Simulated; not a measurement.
## Two states of VAs

```xyz
4
Lattice="2.8405 2.8405 0.0000 -2.8405 2.8405 0.0000 0.0000 0.0000 5.6810" Properties=species:S:1:pos:R:3 pbc="T T T"
V     0.0000    0.0000    0.0000
V     0.0000    2.8405    2.8405
As    1.4203    1.4203    1.4203
As   -1.4203    1.4203    4.2608
```

The numbers come from plane-wave PAW DFT: PBE, 420 eV, 6×6×4 Γ-centred k points, gaussian occupations (width 0.0171 eV). Nothing was relaxed.

State A: V1 up, V2 down (collinear spin). State B: V1 up, V2 up (collinear spin).

**Question.** Compare the two self-consistent states.

**Answer.** State B is lower by 91.6 meV an atom at zero smearing.

```json
{"state": "A", "free energy (meV/atom)": "91.5", "largest moment in a small sphere (μB)": "1.46", "net moment (μB/cell)": "0.00", "gap on mesh (eV)": "metal", "pressure (GPa)": "-0.9", "largest force (eV/Å)": "0.00"}
{"state": "B", "free energy (meV/atom)": "0.0", "largest moment in a small sphere (μB)": "1.80", "net moment (μB/cell)": "4.00", "gap on mesh (eV)": "0.08", "pressure (GPa)": "-0.1", "largest force (eV/Å)": "0.00"}
```

Origin: a known structure type with other elements, at an estimated volume, so it need not be a known compound. Caveats: the gap is not wide against the smearing.

Of two timed runs behind this (inputs of 4 atoms), the shorter took 76 s of wall time and the longer 79 s, on one thread (processor not recorded). The program was a development build.
